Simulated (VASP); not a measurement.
Crystal: NiCl2.

```
Ni Cl
1.0
     0.00000    2.99595    2.99595
     2.99595    0.00000    2.99595
     2.99595    2.99595    0.00000
Ni Cl
1 2
Direct
  0.00000 0.00000 0.00000
  0.25000 0.25000 0.25000
  0.75000 0.75000 0.75000
```

The cell comes from a database or a generator and needn't be the stable form of this composition.

Base run:

```yaml
Program: VASP 6.6.1
Functional: PBE
Potentials_or_basis: VASP PAW PBE potentials, release 64 (Ni, Cl)
Cutoff: 520 eV
k_mesh: 6 × 6 × 6
Occupations: gaussian, width 0.05 eV
Spin: no spin polarisation
Hubbard_terms: Ni d U = 2 eV
```

Its results: band gap on the k mesh none (metal or under the smearing width); pressure 2.0 GPa.

Problem. The run is repeated on the same cell with these changes: spin from no spin polarisation to collinear spin, ferromagnetic start; further incar settings from ALGO = Normal; EDIFF = 1e-06 to ALGO = Fast; EDIFF = 1e-06. What comes out?

Solution. Band gap on the k mesh none (metal or under the smearing width); pressure 3.9 GPa; net moment 2.00 μB per cell; site moments Ni +1.41; Cl +0.26 μB.

Caveats: U without spin polarisation on a metal has little footing (some runs); a cell with one magnetic atom can't hold antiferromagnetic order, which such compounds often take (some runs).

Not every run made on this cell is shown here.

Run times: of two timed runs behind this (PBE+U single point; inputs of 3 atoms), the shorter needed 9.4 s of wall time and the longer 18 s, on one MPI rank of Intel Xeon 6975P-C (Granite Rapids). Launch command: `mpirun -np 1 vasp_std > vasp.out`. The hosts were shared, so the times are rough.
